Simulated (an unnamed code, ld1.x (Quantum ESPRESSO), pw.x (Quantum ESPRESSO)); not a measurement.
Pd (Z = 46): does the PAW potential hold in the solid?

| Quantity | Value |
| --- | --- |
| Element | Pd |
| Generator | ld1.x (Quantum ESPRESSO) 7.5 |
| Type | PAW |
| Functional | PBE |
| Relativity | scalar-relativistic |
| Frozen core | [Ar] 3d10 |
| Valence charge | 18 |
| Reference configuration | 4s2 4p6 4d10 5s0 5p0 |
| Partial waves | 4s (bound): rcut 1.55, rcutus 1.95 bohr; 5s (bound, empty): rcut 1.55, rcutus 1.95 bohr; 4p (bound): rcut 1.50, rcutus 2.10 bohr; 5p (bound, empty): rcut 1.50, rcutus 2.10 bohr; 4d (bound): rcut 2.00, rcutus 2.30 bohr; 4d channel at 0.25 Ry: rcut 2.00, rcutus 2.30 bohr |
| Local potential | all-electron potential smoothed inside 1.80 bohr (lloc = -2) |
| Core correction | Bessel-smoothed model core, default radius (core density twice the valence density) |
| Augmentation charge | BESSEL, radius 1.15 bohr |

Crystal test: fcc Pd in pw.x 7.5, no spin, 14³ k-points, Fermi–Dirac smearing 0.01 Ry, cutoffs 50/400 Ry. The reference is all-electron LAPW (unnamed code) with the same functional, mesh and smearing; V0 and B0 come from Birch–Murnaghan fits to the pressures at five volumes. Errors are pseudo minus all-electron; Δ is the rms difference of the E(V) curves that follow from these fits, minima aligned, over ±6 % about the mean V0. Mesh and smearing are coarse, so the numbers serve the comparison and aren't converged zero-temperature values; the lattice is a test structure that the element need not adopt.

All-electron: a0 = 3.948 Å (V0 = 15.38 Å³/atom), B0 = 165.5 GPa.

Question: How far does the potential miss the all-electron equation of state?

Answer: mean pressure error (GPa): -10.50. The pressure does not cross zero within the volumes sampled, so no fit is given. This is a poor potential for the solid. Atomic configuration tests: test run stopped at test 4 of 7 (negative rho), 3 before it not solved.

| V (Å³/atom) | P all-electron (GPa) | P pseudo (GPa) |
| --- | --- | --- |
| 14.653 | 9.14 | -3.40 |
| 15.038 | 3.94 | -7.47 |
| 15.424 | -0.49 | -11.28 |
| 15.810 | -4.24 | -13.46 |
| 16.195 | -7.42 | -15.92 |

Question: At the middle volume, how do free energy and pressure move when the wave cutoff is lowered (ecutrho held at 400 Ry)?

Answer:

```tsv
cutoff (Ry)	shift of F (meV/atom)	shift of P (GPa)
22	+1120.2	-6.80
30	+108.8	-5.74
40	+22.5	-0.10
```

Input at the middle volume:

```
&control
  calculation='scf', prefix='x', pseudo_dir='./', outdir='./tmp', tstress=.true., disk_io='low'
/
&system
  ibrav=0, nat=1, ntyp=1, ecutwfc=50, ecutrho=400, nbnd=17,
  occupations='smearing', smearing='fd', degauss=0.01
/
&electrons
  conv_thr=1e-09, mixing_beta=0.4, electron_maxstep=70
/
ATOMIC_SPECIES
Pd 1.0 Pd.UPF
CELL_PARAMETERS angstrom
  0.00000000 1.97570610 1.97570610
  1.97570610 0.00000000 1.97570610
  1.97570610 1.97570610 0.00000000
ATOMIC_POSITIONS crystal
Pd 0.0000 0.0000 0.0000
K_POINTS automatic
14 14 14 0 0 0
```

```bash
pw.x < Pd.scf.in > Pd.scf.out
```

Lines of the output:

```
Message from routine setup:
     using ibrav=0 with symmetry is DISCOURAGED, use correct ibrav instead
     lattice parameter (alat)  =       5.2800  a.u.
     unit-cell volume          =     104.0863 (a.u.)^3
     number of electrons       =        18.00
     number of Kohn-Sham states=           17
     kinetic-energy cutoff     =      50.0000  Ry
     charge density cutoff     =     400.0000  Ry
     scf convergence threshold =      1.0E-09
     Exchange-correlation= SLA  PW   PBX  PBC
     number of k points=   104  Fermi-Dirac smearing, width (Ry)=  0.0100
     iteration #  1     ecut=    50.00 Ry     beta= 0.40
     total energy              =    -512.00743374 Ry
     estimated scf accuracy    <       0.78851968 Ry
     iteration #  2     ecut=    50.00 Ry     beta= 0.40
     total energy              =    -512.06709206 Ry
     estimated scf accuracy    <       0.02235751 Ry
     iteration #  3     ecut=    50.00 Ry     beta= 0.40
     total energy              =    -512.07217861 Ry
     estimated scf accuracy    <       0.02663134 Ry
     iteration #  4     ecut=    50.00 Ry     beta= 0.40
     total energy              =    -512.07332076 Ry
     estimated scf accuracy    <       0.00023946 Ry
     iteration #  5     ecut=    50.00 Ry     beta= 0.40
     total energy              =    -512.07361574 Ry
     estimated scf accuracy    <       0.00056439 Ry
     iteration #  6     ecut=    50.00 Ry     beta= 0.40
     total energy              =    -512.07367219 Ry
     estimated scf accuracy    <       0.00045930 Ry
     iteration #  7     ecut=    50.00 Ry     beta= 0.40
     total energy              =    -512.07398156 Ry
     estimated scf accuracy    <       0.00003732 Ry
     iteration #  8     ecut=    50.00 Ry     beta= 0.40
     total energy              =    -512.07399297 Ry
     estimated scf accuracy    <       0.00000037 Ry
     iteration #  9     ecut=    50.00 Ry     beta= 0.40
     total energy              =    -512.07399402 Ry
     estimated scf accuracy    <       0.00000222 Ry
     iteration # 10     ecut=    50.00 Ry     beta= 0.40
     total energy              =    -512.07399517 Ry
     estimated scf accuracy    <       0.00000028 Ry
     iteration # 11     ecut=    50.00 Ry     beta= 0.40
     total energy              =    -512.07399528 Ry
     estimated scf accuracy    <       0.00000004 Ry
     iteration # 12     ecut=    50.00 Ry     beta= 0.40
     total energy              =    -512.07399534 Ry
     estimated scf accuracy    <       0.00000006 Ry
     iteration # 13     ecut=    50.00 Ry     beta= 0.40
     the Fermi energy is    16.5279 ev
!    total energy              =    -512.07399539 Ry
     estimated scf accuracy    <          3.2E-10 Ry
     smearing contrib. (-TS)   =      -0.00843425 Ry
     The total energy is F=E-TS. E is the sum of the following terms:
     one-electron contribution =     -76.63110026 Ry
     hartree contribution      =      85.52478302 Ry
     xc contribution           =    -119.76044760 Ry
     ewald contribution        =    -198.93906943 Ry
     one-center paw contrib.   =    -202.25972686 Ry
     convergence has been achieved in  13 iterations
          total   stress  (Ry/bohr**3)                   (kbar)     P=     -112.81
```

The run at the middle volume (104 k-points, 13 iterations) took about 29 s on one core of a shared host (Neoverse-V1, 32 threads, 247 GiB, load 18).
